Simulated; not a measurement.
Computed with an electronic-structure code, DFT PBE, scalar-relativistic, plane waves, PAW. Cutoff 420 eV, Γ-centred meshes of about 0.25 Å⁻¹ or finer for metals and 0.3 Å⁻¹ for insulators (2π included), Gaussian smearing. No spin polarisation.

A search for AlCu6 relaxed 27 candidates briefly (structure types from databases with the species swapped, cells proposed by chemical analogy and random cells on Wyckoff sites, of up to 14 atoms) and refined the best few, then tested the leader with phonons.

The zero of energy is the elements' standard structures at the same level; no fitted shifts are applied.

Problem. What is the best cell found for AlCu6?

Solution. Space group P6_3/m (No. 176), hexagonal, a = 6.845 Å, c = 4.233 Å. Al is surrounded by 12 Cu at 2.59–2.60 Å; Cu on its first site has 9 Cu at 2.57–2.60 Å and 3 Al at 2.59 Å; Cu on its second site has 11 Cu at 2.57–2.60 Å and 1 Al at 2.60 Å. It came from a cell proposed by chemical analogy (P6_3/m). The next of the refined candidates, in R-3 (No. 148), is level with it within the noise. Its energy over the elements is −0.11 eV/atom, and it has no gap on the mesh. Its phonons show no imaginary mode on the q points computed.

```
Al Cu
1.0
     6.84491    0.00000    0.00000
    -3.42246    5.92787    0.00000
     0.00000    0.00000    4.23285
Al Cu
2 12
Direct
  0.66667 0.33333 0.75000
  0.33333 0.66667 0.25000
  0.37949 0.47467 0.75000
  0.95361 0.19031 0.75000
  0.52533 0.90482 0.75000
  0.23670 0.04639 0.75000
  0.09518 0.62051 0.75000
  0.80969 0.76330 0.75000
  0.90482 0.37949 0.25000
  0.76330 0.95361 0.25000
  0.47467 0.09518 0.25000
  0.19031 0.23670 0.25000
  0.04639 0.80969 0.25000
  0.62051 0.52533 0.25000
```

It is the lowest that this search found, not a proven ground state; larger cells weren't tried, and a mixture of other phases may lie lower. The runs of the search kept here took about 160 CPU minutes on Intel(R) Xeon(R) 6975P-C (Granite Rapids), a shared host. Some candidate types were left out of the draw beforehand, so a known form may be missing.
